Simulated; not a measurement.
This input was given to a development build:

```yaml
crystal:
  lattice:
    - [0.0, 2.98746557, 2.98746557]
    - [2.98746557, 0.0, 2.98746557]
    - [2.98746557, 2.98746557, 0.0]
  atoms:
    - { symbol: Bi, position: [0, 0, 0] }
    - { symbol: F, position: [0.265, 0.25, 0.24] }
    - { symbol: F, position: [0.5, 0.52, 0.495] }
    - { symbol: F, position: [0.75, 0.77, 0.745] }
basis:
  precision: f64
  xc_grid: 2
kpoints:
  mp_grid: { grid: [1, 1, 1], shift: [0.5, 0.5, 0.5] }
hamiltonian:
  xc: pbe
  dispersion: none
  pseudopotentials: { kind: nc }
magnetization:
  spin_polarized: false
scf:
  lower_state_search: "off"
  max_iter: 200
  occupations: { method: fixed }
  convergence: { dr2_threshold: "1e-10 eV" }
output:
  eigenvalues: true
  active_space: { bands: [v10, v1], virtuals_per_pair: 30, interaction: periodic }
```

The input is rewritten from the run's settings.

**Question.** The program stopped without a result. What is wrong?

**Answer.** Active-space Hamiltonians are refused on norm-conserving files that carry a model core charge. The cure is PAW or all-electron datasets, or files without a model core.
